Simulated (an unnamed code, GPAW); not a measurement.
# Ballistic transport through a Pd chain with one Cu atom in line, from relaxation to T(E), part 3 of 4

How well does a Pd chain with one Cu atom in line conduct once its atoms have relaxed, and how much do cheaper levels lose?

GPAW 26.7.0 and the unnamed code; unnamed-code plane waves; relaxation of the junction with the lead ends held (the session's first sound run).

So far, transmission at the Fermi level (one spin): step 3 (plane-wave reference (PBE)) 1.59. Also open channels of the lead at the Fermi level (one spin): step 3 4.

### Step 4. Double-zeta polarised basis

The script solves lead and junction separately, takes H and S in the orbital basis, and joins semi-infinite leads through their self-energies; the dzp basis is the working standard.

This step: GPAW LCAO, PAW setups; Landauer transmission from Green's functions with principal layers (ASE), zero bias (GPAW 26.7.0).

Contents of run.py:

```python
import json
import numpy as np
from ase import Atoms
from ase.transport.calculators import TransportCalculator
from gpaw import GPAW, FermiDirac
from gpaw.lcao.tools import get_lcao_hamiltonian
from scipy.linalg import eigh

# The junction with lead layers at both ends, along the third cell vector
device = Atoms(
    ['Pd', 'Pd', 'Pd', 'Pd', 'Pd', 'Pd', 'Pd', 'Pd', 'Cu', 'Pd', 'Pd', 'Pd', 'Pd', 'Pd', 'Pd', 'Pd', 'Pd'],
    positions=[
        [4.50000, 4.50000, 1.25000],
        [4.50000, 4.50000, 3.75000],
        [4.50000, 4.50000, 6.25000],
        [4.50000, 4.50000, 8.75000],
        [4.50000, 4.50000, 11.25000],
        [4.50000, 4.50000, 13.75000],
        [4.52742, 4.68509, 16.27844],
        [4.42788, 4.01561, 18.78061],
        [4.51599, 4.72088, 21.12235],
        [4.48727, 4.01314, 23.46721],
        [4.49995, 4.68993, 25.96752],
        [4.50000, 4.50000, 28.49600],
        [4.50000, 4.50000, 30.99600],
        [4.50000, 4.50000, 33.49600],
        [4.50000, 4.50000, 35.99600],
        [4.50000, 4.50000, 38.49600],
        [4.50000, 4.50000, 40.99600]],
    cell=[[9.0, 0.0, 0.0], [0.0, 9.0, 0.0], [0.0, 0.0, 42.246]],
    pbc=True)

# One principal layer of the lead: the first 5 atoms of the device
lead = Atoms(
    ['Pd', 'Pd', 'Pd', 'Pd', 'Pd'],
    positions=[
        [4.50000, 4.50000, 1.25000],
        [4.50000, 4.50000, 3.75000],
        [4.50000, 4.50000, 6.25000],
        [4.50000, 4.50000, 8.75000],
        [4.50000, 4.50000, 11.25000]],
    cell=[[9.0, 0.0, 0.0], [0.0, 9.0, 0.0], [0.0, 0.0, 12.5]],
    pbc=True)

settings = dict(mode='lcao', basis='dzp', xc='PBE', h=0.2,
                occupations=FermiDirac(0.1), maxiter=250,
                mixer=dict(beta=0.1, nmaxold=8, weight=100.0),
                convergence=dict(density=0.0001))
energies = np.arange(-2, 2 + 1e-9, 0.025)
eta = 0.0001
n1, n2 = 1, 1
# k and -k transmit alike, so half of the mesh across the current serves
mesh = [(i, j) for i in range(n1) for j in range(n2) if (i, j) <= (-i % n1, -j % n2)]
weights = np.array([1 if (i, j) == (-i % n1, -j % n2) else 2 for i, j in mesh]) / (n1 * n2)


def ground_state(atoms, size, txt):
    atoms.calc = GPAW(kpts={'size': size, 'gamma': True}, symmetry={'tolerance': 1e-3}, txt=txt, **settings)
    atoms.get_potential_energy()
    return atoms.calc.get_fermi_level()


def blocks(atoms, fermi, points, nz, cells):
    """H - E_F S and S between cell 0 and the cells above it, at each point across the current."""
    kz = np.arange(nz) / nz
    calc = atoms.calc.fixed_density(kpts=[(*k, z) for k in points for z in kz], symmetry='off', txt=None)
    H, S = get_lcao_hamiltonian(calc)
    H = (H - fermi * S).reshape(len(H), len(points), nz, *S.shape[1:])
    S = S.reshape(H.shape[1:])
    phases = [np.exp(-2j * np.pi * kz * R) / nz for R in cells]
    return [(np.einsum('skzij,z->ksij', H, p), np.einsum('kzij,z->kij', S, p)) for p in phases]


def pair(a, b):
    return np.block([[a, b], [b.T.conj(), a]])


def count_channels(h, s, cells, nk=240):
    """Half the number of times that the lead's bands cross each energy, unfolded to its shortest repeat."""
    b = len(h) // cells
    bands = []
    for k in (np.arange(nk + 1) + 0.5) / nk:
        hk, sk = h[:b, :b].copy(), s[:b, :b].copy()
        for R in range(1, cells):
            phase, block = np.exp(2j * np.pi * k * R), slice(R * b, (R + 1) * b)
            hk += h[:b, block] * phase + (h[:b, block] * phase).T.conj()
            sk += s[:b, block] * phase + (s[:b, block] * phase).T.conj()
        w, u = eigh(sk)
        x = u[:, w > 1e-5] / w[w > 1e-5]**0.5  # drop near-dependent combinations
        bands.append(np.r_[eigh(x.T.conj() @ hk @ x, eigvals_only=True), [1e9] * (w <= 1e-5).sum()])
    below = np.array(bands)[:, :, None] < energies
    return (below[1:] != below[:-1]).sum((0, 1)) / 2


fermi_lead = ground_state(lead, (1, 1, 9), 'lead.txt')
fermi_device = ground_state(device, (1, 1, 2), 'device.txt')
T, channels, eigen, tail, misfit, shifts = [], [], [], 0.0, 0.0, []
for first in range(0, len(mesh), 384):
    points = [(i / n1, j / n2) for i, j in mesh[first:first + 384]]
    (H0k, S0k), (H1k, S1k), (H2k, _) = blocks(lead, fermi_lead, points, 5, range(3))
    [(Hk, Sk)] = blocks(device, fermi_device, points, 2, [0])
    tail = max(tail, abs(H2k).max())
    for H0, S0, H1, S1, H, S in zip(H0k, S0k, H1k, S1k, Hk, Sk):
        n = len(S0)
        # Shift the lead onto the potential of the device's first layer
        shift = ((H[:, 0, 0] - H0[:, 0, 0]) / S0[0, 0]).real.mean()
        shifts.append(shift)
        misfit = max(misfit, abs(H[:, :n, :n] - H0 - shift * S0).max())
        Tk, Ck, Ek = [], [], []
        for s in range(len(H)):
            t = s % len(H0)  # a lead without moments serves both spins
            h1, s1 = pair(H0[t] + shift * S0, H1[t] + shift * S1), pair(S0, S1)
            leads = dict(h1=h1, s1=s1, energies=energies, eta=eta, eta1=eta, eta2=eta)
            calc = TransportCalculator(h=H[s], s=S, eigenchannels=3, **leads)
            Tk.append(calc.get_transmission())
            Ek.append(np.sort(calc.eigenchannels_ne, axis=0)[::-1])
            Ck.append(count_channels(h1, s1, 10))
        T.append(Tk)
        channels.append(Ck)
        eigen.append(Ek)
T, channels = np.array(T), np.array(channels)
mean, open_channels = np.einsum('kse,k->se', T, weights), np.einsum('kse,k->se', channels, weights)

print(f'basis functions: device {len(S)}, principal layer {n}')
print(f'Fermi level: lead {fermi_lead:.4f} eV, device {fermi_device:.4f} eV; lead shifted by {np.mean(shifts):.4f} eV')
print(f'largest coupling past the next layer {tail:.2e} eV, largest misfit of the first layer {misfit:.3f} eV')
print('  E-E_F (eV)   ' + 'T (one spin)  channels')
for e, t, c in zip(energies, mean.T, open_channels.T):
    print(f'{e:10.3f}  ', *[f'{x:11.4e}' for x in t], *[f'{x:9.4f}' for x in c])

kT = 8.617333e-5 * 300
fine = np.linspace(energies[0], energies[-1], 4001)
both = np.exp(np.interp(fine, energies, np.log(np.maximum(mean.sum(0) * 2 / len(mean), 1e-30))))
fermi = lambda mu: 1 / (1 + np.exp(np.clip((fine - mu) / kT, -200, 200)))
slope = fermi(0) * (1 - fermi(0)) / kT
G = np.trapezoid(both * slope, fine) / 2
seebeck = -np.trapezoid(both * slope * fine, fine) / (2 * G * 300) * 1e6
print(f'conductance at 300 K: {G:.5g} G0 a cell; thermopower {seebeck:.4g} uV/K')
bias = [0.1, 0.2, 0.5, 1.0, 1.5, 2.0]
current = [38.74 * np.trapezoid(both * (fermi(V / 2) - fermi(-V / 2)), fine) for V in bias]
for V, I in zip(bias, current):
    print(f'current from the zero-bias T(E) at {V} V: {I:.5g} uA')
zero = abs(energies).argmin()
json.dump(dict(energies=energies.tolist(), T=mean.tolist(), channels=open_channels.tolist(), G=G, seebeck=seebeck,
               bias=bias, current=current, tail=tail, misfit=misfit, shift=np.mean(shifts), n_device=len(S), n_lead=n,
               fermi=[fermi_lead, fermi_device], energy=device.get_potential_energy(),
               moments=device.get_magnetic_moments().tolist(), mesh=mesh, weights=weights.tolist(),
               T_k=T[:, :, zero].tolist(), eigen=np.array(eigen[0]).tolist()), open('result.json', 'w'))
```

Command:

```
OMP_NUM_THREADS=1 OPENBLAS_NUM_THREADS=1 python run.py
```

What it wrote:

```text
basis functions: device 447, principal layer 135
Fermi level: lead -4.0202 eV, device -3.9901 eV; lead shifted by -0.0021 eV
largest coupling past the next layer 1.07e-04 eV, largest misfit of the first layer 0.012 eV
  E-E_F (eV)   T (one spin)  channels
    -2.000    1.0701e+00    3.0000
    -1.975    1.1037e+00    3.0000
    -1.950    1.1510e+00    3.0000
    -1.925    1.2155e+00    3.0000
    -1.900    1.3011e+00    3.0000
    -1.875    1.4036e+00    3.0000
    -1.850    1.5199e+00    3.0000
    -1.825    1.6396e+00    3.0000
    -1.800    1.7513e+00    3.0000
    -1.775    1.8466e+00    3.0000
    -1.750    1.9227e+00    3.0000
    -1.725    1.9816e+00    3.0000
    -1.700    2.0278e+00    3.0000
    -1.675    2.0667e+00    3.0000
    -1.650    2.1030e+00    3.0000
    -1.625    2.1406e+00    3.0000
[...]
1.825    9.9805e-01    1.0000
     1.850    9.9810e-01    1.0000
     1.875    9.9814e-01    1.0000
     1.900    9.9817e-01    1.0000
     1.925    9.9820e-01    1.0000
     1.950    9.9821e-01    1.0000
     1.975    9.9821e-01    1.0000
     2.000    9.9821e-01    1.0000
conductance at 300 K: 1.5046 G0 a cell; thermopower 18.72 uV/K
current from the zero-bias T(E) at 0.1 V: 11.623 uA
current from the zero-bias T(E) at 0.2 V: 23.066 uA
current from the zero-bias T(E) at 0.5 V: 56.82 uA
current from the zero-bias T(E) at 1.0 V: 111.63 uA
current from the zero-bias T(E) at 1.5 V: 176.41 uA
current from the zero-bias T(E) at 2.0 V: 239.55 uA
```

This step gave:

- conductance: 1.505 G₀
- largest coupling past the next principal layer: 1.07e-4 eV
- largest misfit of the first principal layer: 0.01164 eV
- shift that aligns the lead: -0.002136 eV
- basis functions of the junction: 447
- basis functions of a principal layer: 135
- transmission at the Fermi level (one spin): 1.519

One spin. The transmission, zone mean by energy, zero at the Fermi level:

energy (eV), transmission, zone mean and a bar from the least value:
```
   -2.000       1.07 ##
   -1.900       1.30 ######
   -1.800       1.75 ############
   -1.700       2.03 ################
   -1.600       2.18 ##################
   -1.500       2.42 ######################
   -1.400       2.71 ##########################
   -1.300       2.90 #############################
   -1.200       2.97 ##############################
   -1.125       2.98 ##############################
   -1.100       2.98 ##############################
   -1.000       2.89 #############################
   -0.900       1.92 ###############
   -0.825       2.28 ####################
   -0.800       2.18 ##################
   -0.700       1.96 ###############
   -0.600       2.80 ###########################
   -0.575       2.86 ############################
   -0.500       2.63 #########################
   -0.400       1.61 ##########
   -0.325       2.15 ##################
   -0.300       2.11 #################
   -0.200       1.98 ###############
   -0.100       1.84 #############
    0.000       1.52 #########
    0.100       1.07 ##
    0.200       0.91 
    0.300       0.92 
    0.400       0.93 
    0.500       0.94 
    0.600       0.95 #
    0.700       0.96 #
    0.800       0.97 #
    0.900       0.98 #
    1.000       0.98 #
    1.100       0.99 #
    1.200       0.99 #
    1.300       0.99 #
    1.400       0.99 #
    1.500       1.00 #
    1.600       1.00 #
    1.700       1.00 #
    1.800       1.00 #
    1.900       1.00 #
    2.000       1.00 #
```

Crossings of the lead's bands, unfolded to its shortest repeat. Open channels, zone mean against energy, zero at the Fermi level:

| energy (eV) | open channels, zone mean |
| --- | --- |
| -2.000 | 3 |
| -1.900 | 3 |
| -1.800 | 3 |
| -1.700 | 3 |
| -1.600 | 3 |
| -1.500 | 3 |
| -1.400 | 3 |
| -1.300 | 3 |
| -1.200 | 3 |
| -1.100 | 3 |
| -1.000 | 5 |
| -0.900 | 5 |
| -0.800 | 5 |
| -0.700 | 5 |
| -0.600 | 5 |
| -0.500 | 5 |
| -0.400 | 4 |
| -0.300 | 4 |
| -0.200 | 4 |
| -0.100 | 4 |
| 0.000 | 4 |
| 0.100 | 4 |
| 0.200 | 1 |
| 0.300 | 1 |
| 0.400 | 1 |
| 0.500 | 1 |
| 0.600 | 1 |
| 0.700 | 1 |
| 0.800 | 1 |
| 0.900 | 1 |
| 1.000 | 1 |
| 1.100 | 1 |
| 1.200 | 1 |
| 1.300 | 1 |
| 1.400 | 1 |
| 1.500 | 1 |
| 1.600 | 1 |
| 1.700 | 1 |
| 1.800 | 1 |
| 1.900 | 1 |
| 2.000 | 1 |

Not self-consistent under bias; the bias window is split evenly. Current through one cell, from the zero-bias transmission against bias:

| bias (V) | current through one cell, from the zero-bias transmission (μA) |
| --- | --- |
| 0.100 | 11.6 |
| 0.200 | 23.1 |
| 0.500 | 56.8 |
| 1.000 | 112 |
| 1.500 | 176 |
| 2.000 | 240 |

The transmission of the three most open eigenchannels by energy, zero at the Fermi level:

| energy (eV) | channel 1 | channel 2 | channel 3 |
| --- | --- | --- | --- |
| -2.000 | 0.998 | 0.0705 | 0.00209 |
| -1.800 | 0.997 | 0.730 | 0.0240 |
| -1.600 | 0.996 | 0.996 | 0.191 |
| -1.400 | 0.992 | 0.988 | 0.729 |
| -1.200 | 0.992 | 0.991 | 0.986 |
| -1.000 | 0.993 | 0.964 | 0.935 |
| -0.800 | 0.972 | 0.585 | 0.515 |
| -0.600 | 0.987 | 0.950 | 0.700 |
| -0.400 | 0.958 | 0.602 | 0.0255 |
| -0.200 | 0.995 | 0.480 | 0.441 |
| 0.000 | 0.955 | 0.378 | 0.157 |
| 0.200 | 0.915 | 6.1e-7 | 2.2e-12 |
| 0.400 | 0.932 | 6.2e-7 | 0 |
| 0.600 | 0.954 | 6.4e-7 | 0 |
| 0.800 | 0.971 | 6.5e-7 | 0 |
| 1.000 | 0.982 | 6.6e-7 | 0 |
| 1.200 | 0.990 | 6.8e-7 | 0 |
| 1.400 | 0.995 | 6.9e-7 | 0 |
| 1.600 | 0.997 | 7.1e-7 | 0 |
| 1.800 | 0.998 | 7.2e-7 | 0 |
| 2.000 | 0.998 | 7.4e-7 | 0 |

At the Fermi level T is 1.52 against 1.59 in plane waves. Couplings past the next layer reach 1.1e-4 eV, small enough to drop; the matrix elements of the cell's first layer differ from the bulk lead's by up to 0.012 eV. That layer keeps its own values in the calculation, and only beyond it is the lead taken as perfect. The Fermi levels of lead and junction count from different zeros of potential, one for each periodic cell; with both set to zero, the small remaining shift is what aligns them. By hand: G = 1.505 × 77.48 μS = 117 μS, a resistance of 8.58 kΩ; at 0.1 V a linear junction would pass 11.7 μA, and the integral over the bias window gives 11.6 μA.

### Step 5. GPAW, szp: basis = "szp(dzp)"

One radial function a shell plus polarisation makes the matrices smaller; the question is what that costs.

run.py: that of step 4 with these lines changed.

```diff
@@ -44,3 +44,3 @@
 
-settings = dict(mode='lcao', basis='dzp', xc='PBE', h=0.2,
+settings = dict(mode='lcao', basis='szp(dzp)', xc='PBE', h=0.2,
                 occupations=FermiDirac(0.1), maxiter=250,
```

What it wrote:

```text
basis functions: device 249, principal layer 75
Fermi level: lead -4.1832 eV, device -4.1507 eV; lead shifted by -0.0019 eV
largest coupling past the next layer 1.09e-04 eV, largest misfit of the first layer 0.021 eV
  E-E_F (eV)   T (one spin)  [channel counts left out]
    -2.000    1.0760e+00
    -1.975    1.1080e+00
    -1.950    1.1513e+00
[...]
1.975    9.9700e-01
     2.000    9.9707e-01
conductance at 300 K: 1.2395 G0 a cell; thermopower 34.55 uV/K
current from the zero-bias T(E) at 0.1 V: 9.5901 uA
current from the zero-bias T(E) at 0.2 V: 19.253 uA
current from the zero-bias T(E) at 0.5 V: 49.543 uA
current from the zero-bias T(E) at 1.0 V: 102.39 uA
current from the zero-bias T(E) at 1.5 V: 166.12 uA
current from the zero-bias T(E) at 2.0 V: 250.34 uA
```

This step gave:

| Quantity | Value |
| --- | --- |
| conductance | 1.239 G₀ |
| largest coupling past the next principal layer | 1.09e-4 eV |
| largest misfit of the first principal layer | 0.02069 eV |
| shift that aligns the lead | -0.001868 eV |
| basis functions of the junction | 249 |
| basis functions of a principal layer | 75 |
| transmission at the Fermi level (one spin) | 1.269 |

One spin. Table of transmission, zone mean by energy, zero at the Fermi level:

| energy (eV) | transmission, zone mean |
| --- | --- |
| -2.000 | 1.08 |
| -1.800 | 1.66 |
| -1.600 | 2.13 |
| -1.400 | 2.64 |
| -1.200 | 2.93 |
| -1.000 | 2.98 |
| -0.850 | 3.85 |
| -0.800 | 3.64 |
| -0.600 | 1.19 |
| -0.400 | 2.02 |
| -0.200 | 1.87 |
| 0.000 | 1.27 |
| 0.200 | 0.770 |
| 0.400 | 0.851 |
| 0.600 | 0.912 |
| 0.800 | 0.946 |
| 1.000 | 0.967 |
| 1.200 | 0.980 |
| 1.400 | 0.989 |
| 1.600 | 0.994 |
| 1.800 | 0.996 |
| 2.000 | 0.997 |

The conductance, 1.24 G₀, lies 18 % below that of the dzp run.

### Step 6. GPAW, sz: basis = "sz(dzp)"

One function for each valence shell of the setup, as for a first survey of a large system.

run.py: that of step 5 with these lines changed.

```diff
@@ -44,3 +44,3 @@
 
-settings = dict(mode='lcao', basis='szp(dzp)', xc='PBE', h=0.2,
+settings = dict(mode='lcao', basis='sz(dzp)', xc='PBE', h=0.2,
                 occupations=FermiDirac(0.1), maxiter=250,
```

What it wrote:

```text
basis functions: device 198, principal layer 60
Fermi level: lead -4.1979 eV, device -4.1572 eV; lead shifted by -0.0005 eV
largest coupling past the next layer 1.09e-04 eV, largest misfit of the first layer 0.010 eV
  E-E_F (eV)   T (one spin)  [channel counts left out]
    -2.000    1.1354e+00
    -1.975    1.1890e+00
    -1.950    1.2598e+00
[...]
1.975    9.8767e-01
     2.000    9.8780e-01
conductance at 300 K: 1.2854 G0 a cell; thermopower 29.82 uV/K
current from the zero-bias T(E) at 0.1 V: 9.936 uA
current from the zero-bias T(E) at 0.2 V: 19.847 uA
current from the zero-bias T(E) at 0.5 V: 50.329 uA
current from the zero-bias T(E) at 1.0 V: 102.32 uA
current from the zero-bias T(E) at 1.5 V: 160.23 uA
current from the zero-bias T(E) at 2.0 V: 230.85 uA
```

Numbers from this step:

* conductance: 1.285 G₀
* largest misfit of the first principal layer: 0.009732 eV
* shift that aligns the lead: -4.89e-4 eV
* basis functions of the junction: 198
* basis functions of a principal layer: 60
* transmission at the Fermi level (one spin): 1.308

The conductance, 1.29 G₀, lies 15 % below that of the dzp run.

### Step 7. RPBE in the dzp basis: xc = "RPBE"

Back in the dzp basis, the functional changes from PBE to RPBE, to set the spread between functionals beside that between bases.

run.py: that of step 6 with these lines changed.

```diff
@@ -44,3 +44,3 @@
 
-settings = dict(mode='lcao', basis='sz(dzp)', xc='PBE', h=0.2,
+settings = dict(mode='lcao', basis='dzp', xc='RPBE', h=0.2,
                 occupations=FermiDirac(0.1), maxiter=250,
```

What it wrote:

```text
basis functions: device 447, principal layer 135
Fermi level: lead -3.8685 eV, device -3.8383 eV; lead shifted by -0.0013 eV
largest coupling past the next layer 1.02e-04 eV, largest misfit of the first layer 0.012 eV
  E-E_F (eV)   T (one spin)  [channel counts left out]
    -2.000    1.0682e+00
    -1.975    1.1009e+00
    -1.950    1.1471e+00
[...]
1.975    9.9816e-01
     2.000    9.9816e-01
conductance at 300 K: 1.4879 G0 a cell; thermopower 19.48 uV/K
current from the zero-bias T(E) at 0.1 V: 11.489 uA
current from the zero-bias T(E) at 0.2 V: 22.781 uA
current from the zero-bias T(E) at 0.5 V: 56.059 uA
current from the zero-bias T(E) at 1.0 V: 109.78 uA
current from the zero-bias T(E) at 1.5 V: 173.37 uA
current from the zero-bias T(E) at 2.0 V: 237.08 uA
```

Numbers from this step:

```yaml
conductance: 1.488 G₀
largest_coupling_past_the_next_principal_layer: 1.02e-4 eV
largest_misfit_of_the_first_principal_layer: 0.01202 eV
shift_that_aligns_the_lead: -0.001321 eV
basis_functions_of_the_junction: 447
basis_functions_of_a_principal_layer: 135
transmission_at_the_fermi_level_one_spin: 1.505
```

One spin. The transmission, zone mean by energy, zero at the Fermi level:

| energy (eV) | transmission, zone mean |
| --- | --- |
| -2.000 | 1.07 |
| -1.900 | 1.29 |
| -1.800 | 1.74 |
| -1.700 | 2.02 |
| -1.600 | 2.18 |
| -1.500 | 2.42 |
| -1.400 | 2.71 |
| -1.300 | 2.90 |
| -1.200 | 2.97 |
| -1.125 | 2.98 |
| -1.100 | 2.98 |
| -1.000 | 2.88 |
| -0.900 | 1.97 |
| -0.825 | 2.36 |
| -0.800 | 2.27 |
| -0.700 | 1.97 |
| -0.600 | 2.81 |
| -0.575 | 2.83 |
| -0.500 | 1.39 |
| -0.400 | 1.74 |
| -0.325 | 2.12 |
| -0.300 | 2.06 |
| -0.200 | 1.94 |
| -0.100 | 1.83 |
| 0.000 | 1.51 |
| 0.100 | 1.03 |
| 0.200 | 0.906 |
| 0.300 | 0.913 |
| 0.400 | 0.927 |
| 0.500 | 0.940 |
| 0.600 | 0.951 |
| 0.700 | 0.961 |
| 0.800 | 0.968 |
| 0.900 | 0.975 |
| 1.000 | 0.981 |
| 1.100 | 0.985 |
| 1.200 | 0.989 |
| 1.300 | 0.992 |
| 1.400 | 0.994 |
| 1.500 | 0.996 |
| 1.600 | 0.997 |
| 1.700 | 0.997 |
| 1.800 | 0.998 |
| 1.900 | 0.998 |
| 2.000 | 0.998 |

The conductance, 1.49 G₀, lies 1.1 % below that of the dzp run.

(Part 3 of 4 ends here.)

[Logs are printed without paths, hosts, clocks, repeated set-up lines and the standing remarks that a program may print on its own settings, such as how far it seeks lower states.]

[Hosts, paths, dates, database ids (printed as entryN), source tags and the programs' standing remarks are cut or masked in the printed files.]
